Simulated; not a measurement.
# Quadrupolar parameters in Te4Mo3 under strain

The cell is a measured structure from the Crystallography Open Database (COD), relaxed with PBE at fixed cell and then changed (z stretched by 2 %, ions relaxed).

```
CELL_PARAMETERS angstrom
5.08950 2.93842 3.96916
-5.08950 2.93842 3.96916
0.00000 -5.87685 3.96916
ATOMIC_POSITIONS crystal
Te 0.28686 0.28686 0.28686
Te 0.71314 0.71314 0.71314
Te 0.87996 0.61702 0.24788
Te 0.24788 0.87996 0.61702
Te 0.61702 0.24788 0.87996
Te 0.12004 0.38298 0.75212
Te 0.75212 0.12004 0.38298
Te 0.38298 0.75212 0.12004
Mo 0.95316 0.25651 0.08014
Mo 0.08014 0.95316 0.25651
Mo 0.25651 0.08014 0.95316
Mo 0.04684 0.74349 0.91986
Mo 0.91986 0.04684 0.74349
Mo 0.74349 0.91986 0.04684
```

Atoms are numbered from 1 in the order listed; like atoms form one site, named after its first atom.

The numbers come from a DFT calculation (PBE, plane waves and PAW, scalar-relativistic, 420 eV cutoff, Γ-centred 5×5×5 k-points, Fermi–Dirac smearing 0.05 eV).

C_Q = eQV_zz/h, which is 24.18 MHz for Q = 1 b and V_zz = 10²¹ V/m²; η = (V_xx − V_yy)/V_zz.

⁹⁷Mo: I = 5/2, Q = 255.0 mb. Nuclear quadrupole moments: year-2017 set (Pyykkö).

```tsv
site	atoms (order as listed)	first shell	V_xx, V_yy, V_zz (10²¹ V/m²)	η	C_Q (MHz)
Te1	1, 2	3 Mo at 2.75 Å	4.68, 4.68, -9.37	0.00	–
Te3	3, 4, 5, 6, 7, 8	4 Mo at 2.74–2.86 Å	-0.60, -11.31, 11.92	0.90	–
Mo	9, 10, 11, 12, 13, 14	4 Mo at 2.69–2.77 Å, 5 Te at 2.74–2.86 Å	-1.09, -2.10, 3.19	0.32	19.7
```

An axis of threefold or higher order runs through Te1, so V_zz lies along it and η is zero.

Te has no stable isotope with a ground-state quadrupole moment in the table, so no C_Q is given.

The run finds no gap above 0.1 eV (a metal, or nearly one), so the gradients can move by 10 % or more with the k-mesh. Without spin–orbit coupling the gradients at and beside Te can be off by some per cent, at some sites by more.

Cost: the run behind this (14 atoms in its input) took 31 s of wall time on 4 threads of Intel Xeon 6975P-C (Granite Rapids), with a peak memory of 1.8 GiB. Command: `dft run input.yaml --threads 4 --pin off --max-ram 8192MiB --backend cpu --events-out ev --progress --plain --runs-dir out`. The host was shared, so the time is rough. The program was a development build.
